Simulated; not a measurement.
A crystal relaxed with r2SCAN in a PAW code has space group I-4m2 (No. 119) and a = 3.227 Å, c = 13.785 Å.

| atom | site | x | y | z |
| --- | --- | --- | --- | --- |
| Al | 4e | 0.5000 | 0.5000 | 0.3252 |
| Xx | 2d | 0.5000 | 0.0000 | 0.2500 |
| Xx | 4f | 0.0000 | 0.5000 | 0.1012 |
| In | 2b | 0.5000 | 0.5000 | 0.0000 |

With r2SCAN the gap is 2.19 eV and direct, at Γ. The PBE gap is direct at Γ: 1.76 eV. Meshes: r2SCAN 12×12×12, PBE 12×12×12.

**Question.** Which element is Xx?
A. Sb
B. N
C. As
D. Bi

**Answer.** B. Xx is N: Al2InN3, ordered on the zincblende lattice (I-4m2) with 6 atoms a cell. Around Al lie 4 N at 1.91–1.92 Å; around N lie 4 Al at 1.92 Å; around N lie 2 Al at 1.91 Å and 2 In at 2.13 Å; around In lie 4 N at 2.13 Å.

(Calculated; spin-unpolarised; the phase may be known or hypothetical.)

No spin-orbit coupling is included; it can move band edges with weight on the heavy atoms by tenths of an eV.

Cost: 4 timed runs behind this (inputs of 6 atoms) needed 39 s to 2.5 min of wall time each, on 4 threads of Intel Xeon at 2.5 GHz (Skylake/Cascade Lake). The hosts were shared, and the program was a development build.
